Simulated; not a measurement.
All numbers below come from DFT PBE, scalar-relativistic, plane waves, PAW. All cells share a 420 eV cutoff and Γ-centred k meshes spaced at most about 0.3 Å⁻¹ (about 0.25 or finer for metals, 2π included). No spin polarisation in the final relaxations.

All energies are static (0 K, no zero-point motion). All come from trial cells, and lower structures may exist.

**Question.** Which of these relaxed structures of Y₂Cl₃ is the lowest in energy?
A.

Space group P-4m2 (No. 115). a = 3.658 Å, b = 3.658 Å, c = 9.684 Å, α = 90.00°, β = 90.00°, γ = 90.00°
```tsv
atom	site	symmetry	x	y	z
Y	2g	2mm.	0.5000	0.0000	0.1995
Cl	2g	2mm.	0.0000	0.5000	0.3217
Cl	1b	-4m2	0.5000	0.5000	0.0000
```

B.

Space group I4/mmm (No. 139). a = 3.445 Å, b = 3.445 Å, c = 20.621 Å, α = 90.00°, β = 90.00°, γ = 90.00°
```csv
atom,site,symmetry,x,y,z
Y,4e,4mm,0.0000,0.0000,0.4130
Cl,2a,4/mmm,0.0000,0.0000,0.0000
Cl,4e,4mm,0.0000,0.0000,0.1572
```

C.

Space group P4/mmm (No. 123). a = 5.491 Å, b = 5.491 Å, c = 5.157 Å, α = 90.00°, β = 90.00°, γ = 90.00°
```json
{"atom": "Y", "site": "1d", "symmetry": "4/mmm", "x": "0.5000", "y": "0.5000", "z": "0.5000"}
{"atom": "Y", "site": "1b", "symmetry": "4/mmm", "x": "0.0000", "y": "0.0000", "z": "0.5000"}
{"atom": "Cl", "site": "2e", "symmetry": "mmm.", "x": "0.0000", "y": "0.5000", "z": "0.5000"}
{"atom": "Cl", "site": "1a", "symmetry": "4/mmm", "x": "0.0000", "y": "0.0000", "z": "0.0000"}
```

D.

Space group P6_3/mmc (No. 194). a = 3.573 Å, b = 3.573 Å, c = 23.145 Å, α = 90.00°, β = 90.00°, γ = 120.00°
```tsv
atom	site	symmetry	x	y	z
Y	4f	3m.	0.3333	0.6667	0.1622
Cl	2b	-6m2	0.0000	0.0000	0.2500
Cl	4f	3m.	0.3333	0.6667	0.9149
```

**Answer.** D. It has space group P6_3/mmc (No. 194); the next, A, with space group P-4m2 (No. 115), lies 109 meV/atom higher. Counting Cl atoms around Y (those within 1.25 times the shortest such distance or 1.15 times the sum of covalent radii), the lowest and the next both have Y 6.

Weakly bound directions are ill-defined at this level, which has no dispersion term (P6_3/mmc, P-4m2, I4/mmm), and this can change margins and order among such cells. In P-4m2, I4/mmm, P4/mmm an odd number of electrons in the primitive cell allows no gap without spin; a larger cell or a magnetic state could open one. A magnetic state wasn't ruled out in cells without spin, among them I4/mmm, P4/mmm. Cells relaxed within their symmetry can be saddle points. Some types were kept out of the candidates beforehand, so the set may lack a known form.

Run times: 4 of the runs behind this (PBE cell relaxation; inputs of 5 to 10 atoms) took 38 s to 6 min of wall time each, on one thread of Intel Xeon Platinum 8488C (Sapphire Rapids). Launch command: `dft run input.yaml --threads 1 --pin off --max-ram 2560MiB --backend cpu --events-out ev --progress --plain --runs-dir out`. The hosts were shared with other jobs. The program was a development build.
